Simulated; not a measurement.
**Polymorphs of Zr4ScO**

The calculation used DFT PBE, scalar-relativistic, plane waves, PAW. All cells share a 420 eV cutoff and Γ-centred k meshes spaced at most about 0.3 Å⁻¹ (about 0.25 or finer for metals, 2π included). No spin polarisation.

The zero of energy is the elements' standard structures at the same level (O₂ as a molecule); no fitted shifts are applied.

All energies are static (0 K, no zero-point motion). Larger cells and other orderings weren't all tried, so the list isn't exhaustive. A magnetic state wasn't ruled out in cells without spin, among them P4/mmm, Pmmm, F-43m at 30.2 Å³/atom, P6/mmm, F-43m at 22.8 Å³/atom.

Invented guesses were relaxed alike, and ends that match in structure were merged. ΔE counts from the first row. Coordination counts Sc or Zr atoms around O (for each partner element, those within 1.25 times its shortest distance or 1.15 times the sum of covalent radii, where it is the nearest in units of that sum or under 1.3; the shortest distance is added where it is long for a bond). The ends were matched against large subsets of the Crystallography Open Database and the Materials Project, so a missing match doesn't prove that a structure is unreported.

| # | reached from | type and space group | atoms | Å³/atom | coordination | ΔE (meV/atom) | gap on mesh (eV) | in databases |
| --- | --- | --- | --- | --- | --- | --- | --- | --- |
| 1 | Hf4AgPd type (P4/mmm) | P4/mmm (No. 123) | 6 | 19.4 | O 8 | 0 | 0.00 | no match |
| 2 | HfZrB4 type (Pmmm) | Pmmm (No. 47) | 6 | 23.2 | O 4 | 428 | 0.00 | no match |
| 3 | random cell | F-43m (No. 216) | 6 | 30.2 | O 4 | 569 | 0.00 | no match |
| 4 | TaTiB4 type (P6/mmm) | P6/mmm (No. 191) | 6 | 21.0 | O 2 | 820 | 0.00 | no match |
| 5 | HoCdCu4 type (F-43m) | F-43m (No. 216) | 6 | 22.8 | O 12 from 3.4 Å | 1141 | 0.00 | no match |

The lowest: Space group P4/mmm (No. 123), tetragonal, a = 2.993 Å, c = 13.009 Å. Around Zr on its first site lie 4 Zr at 2.99 Å, 4 Zr at 3.23 Å and 4 Sc at 3.33 Å; Zr on its second site has 4 O at 2.58 Å, 5 Zr at 2.97–2.99 Å and 4 Zr at 3.23 Å; around Sc lie 4 Sc at 2.99 Å and 8 Zr at 3.33 Å; O is surrounded by 8 Zr at 2.58 Å and 4 O at 2.99 Å. Its energy over the elements is −0.50 eV/atom. It lies below the elements, which doesn't yet make it stable against other compounds or structures. An observed structure of this formula, if there is one, may be missing.

```
Zr Sc O
1.0
     2.99305    0.00000    0.00000
     0.00000    2.99305    0.00000
     0.00000    0.00000   13.00943
Zr Sc O
4 1 1
Direct
  0.50000 0.50000 0.19801
  0.00000 0.00000 0.61401
  0.00000 0.00000 0.38599
  0.50000 0.50000 0.80199
  0.00000 0.00000 0.00000
  0.50000 0.50000 0.50000
```

The second: Space group Pmmm (No. 47), orthorhombic, a = 3.079 Å, b = 5.837 Å, c = 7.746 Å. Around Zr on its first site lie 5 Zr at 2.79–3.08 Å and 2 Sc at 2.92 Å; Zr on its second site has 2 O at 2.17 Å and 5 Zr at 2.92–3.08 Å; Sc has 4 Zr at 2.92 Å and 2 Sc at 3.08 Å; O has 4 Zr at 2.17 Å. Counting Sc or Zr atoms around O, the first has O 8 and the second has O 4. Cells relaxed within their symmetry can be saddle points. Some structure types and database cells were kept out of the candidates from the start, so a known form may be missing.
